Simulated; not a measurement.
# 72-atom supercell of alpha-quartz SiO2 with displaced atoms

Aim: forces and frontier levels of a cell whose atoms are off their sites, by PBEsol, HSE06 and r²SCAN.

Program: an electronic-structure code, PAW, plane waves. These are calculated values, not measurements.

**1. The system as built**

72 atoms (24 Si, 48 O); a = 9.902 Å, b = 9.902 Å, c = 10.886 Å, α = 90.00°, β = 90.00°, γ = 120.00°. All atoms were shaken off their sites by about 0.10 Å along each axis.

The runs, in order: (2) PBEsol single point at the single k point (¼, ¼, ¼), on 1 × NVIDIA GB300 with 8 threads of Arm Neoverse-V2; (3) HSE06 single point at the single k point (¼, ¼, ¼), on 1 × NVIDIA GB300 with 8 threads of Arm Neoverse-V2; (4) r²SCAN single point at the single k point (¼, ¼, ¼), on 1 × NVIDIA GB300 with 8 threads of Arm Neoverse-V2.

**2. PBEsol single point**

in.yaml reads:

```yaml
crystal:
  lattice:
    - [9.901639, 0.000000, 0.000000]
    - [-4.950819, 8.575071, 0.000000]
    - [0.000000, 0.000000, 10.885880]
  atoms:
    - { symbol: Si, position: [0.257312, 0.000057, 0.172325] }
    - { symbol: Si, position: [0.229736, 0.987969, 0.658044] }
    - { symbol: Si, position: [0.237591, 0.504210, 0.161655] }
    - { symbol: Si, position: [0.243245, 0.505224, 0.670109] }
    - { symbol: Si, position: [0.724802, 0.996811, 0.163544] }
    - { symbol: Si, position: [0.739039, 0.012517, 0.678009] }
    - { symbol: Si, position: [0.713693, 0.497666, 0.149582] }
    - { symbol: Si, position: [0.739105, 0.485853, 0.687099] }
    - { symbol: Si, position: [0.996324, 0.227499, 0.342527] }
    - { symbol: Si, position: [0.026511, 0.254157, 0.831193] }
    - { symbol: Si, position: [0.004787, 0.740503, 0.337617] }
    - { symbol: Si, position: [0.998502, 0.744556, 0.835352] }
    - { symbol: Si, position: [0.486996, 0.237076, 0.318536] }
    - { symbol: Si, position: [0.489296, 0.234448, 0.825344] }
    - { symbol: Si, position: [0.494170, 0.739860, 0.333744] }
    - { symbol: Si, position: [0.502597, 0.751278, 0.825892] }
    - { symbol: Si, position: [0.266053, 0.269352, 0.988914] }
    - { symbol: Si, position: [0.274692, 0.262505, 0.511951] }
    - { symbol: Si, position: [0.275490, 0.772817, 0.013925] }
    - { symbol: Si, position: [0.290828, 0.767083, 0.493279] }
    - { symbol: Si, position: [0.762482, 0.281345, 0.998183] }
    - { symbol: Si, position: [0.752631, 0.252506, 0.499916] }
    - { symbol: Si, position: [0.772572, 0.755940, 0.994808] }
    - { symbol: Si, position: [0.772403, 0.772349, 0.505324] }
    - { symbol: O, position: [0.213541, 0.131022, 0.087233] }
    - { symbol: O, position: [0.190750, 0.110861, 0.603581] }
    - { symbol: O, position: [0.203911, 0.629655, 0.099252] }
    - { symbol: O, position: [0.214384, 0.650319, 0.594778] }
    - { symbol: O, position: [0.710001, 0.139546, 0.100816] }
    - { symbol: O, position: [0.707176, 0.136905, 0.602226] }
    - { symbol: O, position: [0.702555, 0.598972, 0.115328] }
    - { symbol: O, position: [0.698394, 0.629690, 0.592110] }
    - { symbol: O, position: [0.368478, 0.076326, 0.281201] }
    - { symbol: O, position: [0.369465, 0.085694, 0.788970] }
    - { symbol: O, position: [0.361847, 0.564470, 0.282509] }
    - { symbol: O, position: [0.367833, 0.591110, 0.766896] }
    - { symbol: O, position: [0.859189, 0.066897, 0.264895] }
    - { symbol: O, position: [0.881138, 0.098614, 0.763434] }
    - { symbol: O, position: [0.869744, 0.556582, 0.283524] }
    - { symbol: O, position: [0.864722, 0.594016, 0.772785] }
    - { symbol: O, position: [0.441393, 0.305869, 0.441147] }
    - { symbol: O, position: [0.396554, 0.282791, 0.935276] }
    - { symbol: O, position: [0.434810, 0.795615, 0.440436] }
    - { symbol: O, position: [0.423131, 0.794400, 0.936657] }
    - { symbol: O, position: [0.932505, 0.289202, 0.433410] }
    - { symbol: O, position: [0.940617, 0.316845, 0.931008] }
    - { symbol: O, position: [0.916278, 0.792142, 0.444361] }
    - { symbol: O, position: [0.921471, 0.805341, 0.945027] }
    - { symbol: O, position: [0.125160, 0.190956, 0.384452] }
    - { symbol: O, position: [0.129871, 0.201336, 0.896238] }
    - { symbol: O, position: [0.127055, 0.690618, 0.400589] }
    - { symbol: O, position: [0.134538, 0.717155, 0.900624] }
    - { symbol: O, position: [0.619738, 0.202538, 0.383659] }
    - { symbol: O, position: [0.616879, 0.198854, 0.874642] }
    - { symbol: O, position: [0.622438, 0.684668, 0.388139] }
    - { symbol: O, position: [0.641395, 0.710527, 0.900454] }
    - { symbol: O, position: [0.080259, 0.357531, 0.233613] }
    - { symbol: O, position: [0.063906, 0.354470, 0.708293] }
    - { symbol: O, position: [0.064334, 0.854121, 0.210582] }
    - { symbol: O, position: [0.075551, 0.879513, 0.727539] }
    - { symbol: O, position: [0.564910, 0.361730, 0.231838] }
    - { symbol: O, position: [0.567742, 0.360656, 0.738742] }
    - { symbol: O, position: [0.585715, 0.884134, 0.223147] }
    - { symbol: O, position: [0.585487, 0.863779, 0.725929] }
    - { symbol: O, position: [0.304336, 0.431561, 0.049331] }
    - { symbol: O, position: [0.311735, 0.441003, 0.555033] }
    - { symbol: O, position: [0.290172, 0.926114, 0.057994] }
    - { symbol: O, position: [0.294415, 0.939641, 0.551380] }
    - { symbol: O, position: [0.804072, 0.426768, 0.050444] }
    - { symbol: O, position: [0.800655, 0.422476, 0.581233] }
    - { symbol: O, position: [0.794273, 0.926949, 0.064353] }
    - { symbol: O, position: [0.794337, 0.930364, 0.560515] }
  symmetry: { detect: false }
kpoints:
  mp_grid: { grid: [1, 1, 1], shift: [0.25, 0.25, 0.25] }
hamiltonian:
  xc: pbesol
scf:
  occupations: { method: fermi_dirac, width: 0.01 }
output:
  forces: true
  eigenvalues: true
  stress: true
  populations: true
  eigenstates: { kpoints: [[0.25, 0.25, 0.25]], e_range: [-6.0, 6.0], localisation: true }
```

The log of this run was not kept. Its report gave:

```tsv
item	value
plane waves	18049
k points	1
bands	264
electrons	384
SCF iterations	9
free energy (eV)	-41879.9324
E at zero smearing (eV)	-41879.9324
Fermi energy (eV)	5.887
largest force (eV/Å)	75.035 on atom 7
pressure (GPa)	12.23
```

Wall time 3.7 s (1 × NVIDIA GB300 with 8 threads of Arm Neoverse-V2, shared host); peak host memory 2.2 GiB.

Top filled level 3.813 eV, lowest empty level 7.961 eV: 4.15 eV apart at the single k point (¼, ¼, ¼).

Frontier states and how far they spread:

```tsv
level (eV)	spin	filling	atoms sharing it	main element	its share	largest atom
-0.56	both	2.00	3.2	O	0.93	O39 (0.55)
-0.50	both	2.00	5.9	O	0.95	O57 (0.26)
-0.44	both	2.00	3.7	O	0.96	O37 (0.47)
-0.31	both	2.00	3.0	O	0.95	O55 (0.48)
0.00	both	2.00	1.6	O	0.96	O39 (0.79)
4.15	both	0.00	55.1	O	0.72	–
4.58	both	0.00	42.8	O	0.71	–
4.70	both	0.00	32.0	O	0.69	–
```

Forces on the displaced atoms, rms: Si 17.86, O 12.72 eV/Å; the largest is 75.03 eV/Å.

**3. Single point with HSE06**

Changes to in.yaml since step 2:

```diff
@@ -82,3 +82,3 @@
 hamiltonian:
-  xc: pbesol
+  xc: hse06
 scf:
@@ -88,3 +88,2 @@
   eigenvalues: true
-  stress: true
   populations: true
```

The log of this run was not kept. Its report gave:

```tsv
item	value
plane waves	18049
k points	1
bands	264
electrons	384
SCF iterations	15
outer exchange loops	2
free energy (eV)	-42546.1345
E at zero smearing (eV)	-42546.1345
Fermi energy (eV)	5.673
largest force (eV/Å)	75.769 on atom 7
```

Wall time 21 s (1 × NVIDIA GB300 with 8 threads of Arm Neoverse-V2, shared host); peak host memory 3.3 GiB.

Top filled level 2.685 eV, lowest empty level 8.661 eV: 5.98 eV apart at the single k point (¼, ¼, ¼).

The states next to the gap (eigenstates.tsv), from the top filled level:

```tsv
level (eV)	spin	filling	atoms sharing it	main element	its share	largest atom
-0.58	both	2.00	5.4	O	0.96	O57 (0.28)
-0.51	both	2.00	4.7	O	0.94	O39 (0.39)
-0.48	both	2.00	5.6	O	0.95	O37 (0.28)
-0.33	both	2.00	3.0	O	0.95	O55 (0.49)
0.00	both	2.00	1.5	O	0.96	O39 (0.81)
5.98	both	0.00	55.1	O	0.73	–
6.42	both	0.00	41.8	O	0.72	–
```

Forces on the displaced atoms, rms: Si 18.07, O 12.82 eV/Å; the largest is 75.77 eV/Å.

Against PBEsol, the force components have a slope of 1.010 and differ by 0.192 eV/Å rms.

**4. r²SCAN on the same atoms**

Changes to in.yaml since step 3:

```diff
@@ -82,3 +82,3 @@
 hamiltonian:
-  xc: hse06
+  xc: r2scan
 scf:
```

The program printed:

```text
Pseudopotentials: kind: paw
Functional definition: r2SCAN
  parameter k0 = 0.174
  parameter k1 = 0.065
  parameter a1 = 4.9479
  exchange = r2scan_x(k0 = k0, k1 = k1, a1 = a1)
  correlation = r2scan_c
Crystal: 72 atoms, lattice volume = 924.290 Å³
Basis set: ecut = 500 eV, 23415 PW (Γ), exchange–correlation on 300×300×320 points (64 copies of the dense FFT grid, shifted against one another)
Bands: 264, of which v1, the nominal top of the filled ones, is band 192 counted from 1 (191 counted from 0)
Symmetry: 1 space group operations
k-points: 1
Non-local potential: Si, projectors of the file, l = 0: 2, l = 1: 2, l = 2: 2
Non-local potential: O, projectors of the file, l = 0: 2, l = 1: 2, l = 2: 1
PAW form: soft (Blöchl's): semilocal exchange-correlation on the pseudo side does not see the compensation charge
PAW frozen core: Si, regenerated for the run's functional (the file was generated under x = pbe(κ = 0.804, μ = 0.2195149727645171), c = pbe(β = 0.06672455060314922))
PAW frozen core: O, regenerated for the run's functional (the file was generated under x = pbe(κ = 0.804, μ = 0.2195149727645171), c = pbe(β = 0.06672455060314922))
PAW one-centre angular grid: Si, 302 points (default); XC on 160 Gauss nodes
PAW one-centre angular grid: O, 302 points (default); XC on 160 Gauss nodes
Initial density: superposition of atomic densities (neutral atoms: chi_scale 0, normalization atom), corrected by the library's trained network
Initial wavefunctions: pseudopotential atomic-orbital guess
Functional: x = r2scan, c = r2scan; τ floored in thin density (d = 2e-4 eV/Å³)
SCF iter   1: F=—  HF=-42680.639207 eV  |F-HF|=—  |Δ(HF+E_count)|=         —  Δρ=7.95e-3  dr2=6.01e-1  dr2_τ=7.29e0  ethr=1.77e-3  ⟨swp⟩=6.0  Hψ=1184  notcnv=0  defer=41
preconditioner: auto → Resta (q_TF=auto, 2.357 Å⁻¹)  ε∞=2.9  [insulator: Δε(μ)=4.910 eV  Ē_g=17.556 eV  σ=0.010 eV  W_gap=1.00  n_scr=212 (ndim 8)  ℏωp=23.9 eV  f_vac=0.113  D(μ)=0.00/eV (n_scr^D=0)  ε∞_Penn≈2.9]
SCF iter   2: F=—  HF=-42682.532869 eV  |F-HF|=—  |Δ(HF+E_count)|=    1.89e0  Δρ=4.99e-3  dr2=1.52e-1  dr2_τ=1.47e-2  ethr=1.56e-4  ⟨swp⟩=3.0  Hψ=512  notcnv=0  defer=64
SCF iter   3: F=—  HF=-42682.518763 eV  |F-HF|=—  |Δ(HF+E_count)|=   1.41e-2  Δρ=1.13e-3  dr2=1.20e-2  dr2_τ=2.16e-3  ethr=3.95e-5  ⟨swp⟩=2.0  Hψ=399  notcnv=0  defer=64
[... 3 lines left out ...]
SCF iter   7: F=—  HF=-42682.517293 eV  |F-HF|=—  |Δ(HF+E_count)|=   1.69e-4  Δρ=1.67e-5  dr2=2.32e-6  dr2_τ=2.05e-7  ethr=6.79e-9  ⟨swp⟩=2.0  Hψ=455  notcnv=0  defer=64
SCF iter   8: F=—  HF=-42682.517293 eV  |F-HF|=—  |Δ(HF+E_count)|=   8.04e-7  Δρ=8.38e-6  dr2=5.84e-7  dr2_τ=5.71e-8  ethr=6.05e-10  ⟨swp⟩=2.0  Hψ=392  notcnv=0  defer=64
SCF iter   9: F=-42682.517293 eV  HF=-42682.517293 eV  |F-HF|=1.34e-8  |Δ(HF+E_count)|=   3.16e-8  Δρ=2.36e-6  dr2=4.85e-8  dr2_τ=3.01e-9  ethr=2.60e-11  ⟨swp⟩=14.0  Hψ=1681  notcnv=0
SCF 1 converged in 9 iterations: F = -42682.517293 eV  dr2 = 4.85e-8
NSCF: frozen V_eff on 1 k-points
SCF converged after 9 iterations
Free energy (F): -42682.517293 eV
Harris-Foulkes:  -42682.517293 eV  (|F-HF|=1.34e-8)
Internal energy: -42682.517293 eV  (E = F + TS)
E sigma→0 (E₀):  -42682.517293 eV
Fermi energy:    5.944229 eV
--- Per-component energies (eV) ---
  E_band       = -1982.257449
  E_kinetic    = 9735.013043
  E_local      = -24039.660509  (includes V_loc(G=0)·N_el)
  E_nonlocal   = 2866.230676
  E_hartree    = 8664.295580
  E_xc         = -4804.085770
  E_vxc        = -6358.837772  (∫ρ·V_xc dr)
  E_paw        = -20210.465526  (= ΣΔE_a)
  E_vpaw       = -1913.554116  (= ΣTr[D̂ρ^β])
  E_aug_tail   = 0.051347  (compensation charges beyond the density's cutoff)
  E_vtau       = 399.884839  (kinetic-family band-sum trace: ∫τ·v_τ [+ j·A + Jᵃ·Aᵃ] dr)
  E_ewald      = -14890.528577
  E_core_change = -3.367556  (= ΣΔE_core)
  E_smearing   = -0.000000  (= −TS)
  E_closure    = -0.000000  (closes the sum)
  Σ components = -42682.517293   (vs F -42682.517293, Δ=0.00e0)
--- Forces (eV/Å), atoms counted from 1 ---
[... 25 lines left out ...]
  atom  26  O     -0.92614017     3.99409584    -1.11164054
  atom  27  O      0.30587187    -0.94913618     2.00785384
  atom  28  O      2.38927297    -5.31005036     5.90919040
  atom  29  O     -0.81165261     0.76139124    -1.29569073
  atom  30  O      0.21515406    -4.44205890     3.89879956
  atom  31  O    -39.08054462    58.03090691   -27.95103059
  atom  32  O      1.88171960    -3.93665466     4.80580667
  atom  33  O     -0.93670746    -5.08628053    -0.82519673
  atom  34  O     -5.88471766   -12.54481487    -7.63221121
  atom  35  O     -1.26307125     2.21519923    -1.99217863
  atom  36  O      1.56493650     0.74296667     2.47976500
  atom  37  O      0.86779460     2.23046778     2.23107185
  atom  38  O      0.67455114    -0.32123644     1.98276440
  atom  39  O     -1.96352825     1.69543626    -1.93977786
  atom  40  O      1.75975340     1.26488313     3.40785763
  atom  41  O     -2.22905863    -1.59938905     0.59518108
  atom  42  O     17.30390195     2.84640541    -8.97278363
  atom  43  O      5.68196268     3.42717649    -1.44299207
  atom  44  O      0.80546586     0.47645351    -0.09239557
  atom  45  O     -8.05544823     1.66605777     6.84875898
  atom  46  O     -0.87164084    -0.94900085    -0.20271892
  atom  47  O      6.76514116     1.19209875    -3.80167048
  atom  48  O     11.24875014     1.54344763    -5.35402735
  atom  49  O      4.48192656     0.64578422     4.22208822
  atom  50  O     -1.16237450    -0.77241445    -2.13403322
  atom  51  O      0.97514160     2.90469180    -0.27555492
  atom  52  O     -1.03866375     0.43582278    -0.17171109
  atom  53  O      2.19452802     0.67420641     2.42670140
  atom  54  O      4.78658430     1.79801173     4.79099019
  atom  55  O     -1.73413813     3.30339690     0.30570543
  atom  56  O     -4.24856888    -1.10528953    -3.15281069
  atom  57  O      0.82957707     2.63163849    -2.44258789
  atom  58  O      2.96399387     4.10689500    -0.72376937
  atom  59  O      2.69470984     1.58700925     1.88745809
  atom  60  O     -1.00211936    -2.97872044     2.14354940
  atom  61  O      1.21556225     6.71302945    -8.23360774
  atom  62  O      0.89083256     8.13138079    -6.35788057
  atom  63  O     -8.13461243    -9.92935806     6.39351778
  atom  64  O     -0.25940074     3.53368219    -2.96357246
  atom  65  O     -2.28193193     2.21734191     2.08413602
  atom  66  O     -0.79579221    -1.62749850     1.85071499
  atom  67  O      1.62935660     1.78152343     0.75414218
  atom  68  O      4.16662399    -3.25946461    -2.99119937
  atom  69  O     -5.94788571    10.83785870     5.84934539
  atom  70  O      0.88873450    -2.49783251    -1.67311196
  atom  71  O      1.02452294    -3.48351549    -1.80539195
  atom  72  O     -1.79290545     1.81445834     1.99069584
  max |Σ_I F_I| component: 9.85e-5 eV/Å
--- Band table (eV) ---
[... 1 line left out ...]
--- Löwdin populations: 72 sites ---
  site symbol       q [e]
     0     Si      2.1696
     1     Si      2.1461
     2     Si      2.1830
     3     Si      2.1849
     4     Si      2.1381
     5     Si      2.1208
     6     Si      2.0501
     7     Si      2.1280
     8     Si      2.1517
     9     Si      2.1620
    10     Si      2.2444
    11     Si      2.1278
    12     Si      2.0901
    13     Si      2.1228
    14     Si      2.1867
    15     Si      2.0879
    16     Si      2.1128
    17     Si      2.2231
    18     Si      2.1136
    19     Si      2.1323
    20     Si      2.1879
    21     Si      2.1526
    22     Si      2.1233
    23     Si      2.1810
    24      O      6.8415
    25      O      6.7934
    26      O      6.7923
    27      O      6.8154
    28      O      6.8321
    29      O      6.8223
    30      O      6.8644
    31      O      6.8578
    32      O      6.8023
    33      O      6.8480
    34      O      6.7699
    35      O      6.8124
    36      O      6.8476
    37      O      6.8227
    38      O      6.8429
    39      O      6.8165
    40      O      6.7878
    41      O      6.8780
    42      O      6.8128
    43      O      6.8150
    44      O      6.8172
    45      O      6.8349
    46      O      6.8270
    47      O      6.7908
    48      O      6.8275
    49      O      6.8019
    50      O      6.7964
    51      O      6.8358
    52      O      6.8254
    53      O      6.8303
    54      O      6.8106
    55      O      6.8326
    56      O      6.8319
    57      O      6.7613
    58      O      6.7782
    59      O      6.8044
    60      O      6.8165
    61      O      6.8263
    62      O      6.8445
    63      O      6.8094
    64      O      6.8317
    65      O      6.7699
    66      O      6.7908
    67      O      6.8156
    68      O      6.8036
    69      O      6.7933
    70      O      6.8262
    71      O      6.8331
  spilling = 0.013638 (of n_electrons = 384.000000)
```

It took 5.7 s on 1 × NVIDIA GB300 with 8 threads of Arm Neoverse-V2, shared host; peak host memory 3.3 GiB.

Spacing of the frontier levels at the single k point (¼, ¼, ¼): 4.79 eV (3.551 to 8.338 eV).

The states next to the gap (eigenstates.tsv), from the top filled level:

```tsv
level (eV)	spin	filling	atoms sharing it	main element	its share	largest atom
-0.58	both	2.00	6.3	O	0.95	O49 (0.23)
-0.53	both	2.00	3.6	O	0.94	O39 (0.50)
-0.49	both	2.00	4.0	O	0.96	O37 (0.45)
-0.34	both	2.00	2.9	O	0.95	O55 (0.49)
0.00	both	2.00	1.5	O	0.96	O39 (0.81)
4.79	both	0.00	55.0	O	0.73	–
5.23	both	0.00	41.8	O	0.72	–
5.38	both	0.00	31.5	O	0.70	–
```

Forces on the displaced atoms, rms: Si 18.11, O 12.87 eV/Å; the largest is 76.11 eV/Å.

Against PBEsol, the force components have a slope of 1.013 and differ by 0.170 eV/Å rms.

**5. Outcome**

| level | time | top filled to lowest empty (eV) | pressure (GPa) | force change (eV/Å rms) |
| --- | --- | --- | --- | --- |
| PBEsol | 3.7 s (GPU) | 4.15 | 12.23 | 0 |
| HSE06 | 21 s (GPU) | 5.98 | - | 0.192 |
| r²SCAN | 5.7 s (GPU) | 4.79 | - | 0.170 |

**Reading.** At the same k points, PBEsol gives a spacing 1.83 eV smaller and r²SCAN gives a spacing 1.19 eV smaller than the 5.98 eV of HSE06. The price of HSE06 is about 5.7 times the time of PBEsol here. HSE06 forces are 1 % stiffer than those of PBEsol by the slope, and differ by 0.19 eV/Å rms. With one k point the spacing samples only the states that fold onto it, so it can exceed the gap over the zone.
